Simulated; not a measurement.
Runs of the program on ZrS2. Symmetry: P-6m2, No. 187, hexagonal system. The conventional cell has a = 4.275 Å, b = 4.275 Å, c = 3.609 Å, α = 90.00°, β = 90.00°, γ = 120.00°. Around Zr (site symmetry -6m2) lie 3 S at 2.47 Å. Around S (site symmetry -6m2) lie 3 Zr at 2.47 Å. S (site symmetry -6m2) has 6 S at 3.06 Å and 6 Zr at 3.06 Å as nearest neighbours. The cell was built by a generator and needn't be a form met in nature.

| screening (1/Å) | gap on the mesh (eV) | pressure (GPa) |
| --- | --- | --- |
| 0.15 | 0.66 | -2.3 |
| 0.4 | 0.30 | (b) |
| 0.6 | - | -1.1 |
| 0.3 | (c) | -1.9 |
| 0.1 | (a) | -2.3 |
| 0.2 | 0.55 | -2.2 |

Alike in all rows: task single point; level HSE06 form with a typed share of exact exchange; potentials or basis built-in PAW; no spin polarisation; cell as given; k mesh 4 × 4 × 4; cutoff (eV) 420; smearing fermi-dirac 0.05 eV; the mesh is coarse, so values aren't converged.

**Question.** Fill in the values left out.

**Answer.** (a) 0.79; (b) -1.6; (c) 0.40.

Caveats: all runs use coarse meshes; the PAW data sets come from PBE, with cores solved anew for the run's functional, which leaves a small shift of forces and pressure; the thresholds are loose for stress.

A k mesh can miss the band edges, and the runs leave out spin-orbit coupling on Zr.

Time and hardware: 6 timed runs behind this (inputs of 3 atoms) took 11 to 12 s of wall time each (median 11 s), on 2 threads of Arm Neoverse V2. Launch command: `dft run input.yaml --threads 2 --pin off --max-ram 5632MiB --backend cpu --events-out ev --progress --plain --runs-dir out`. The hosts were shared, so the times are rough. The program was a development build.
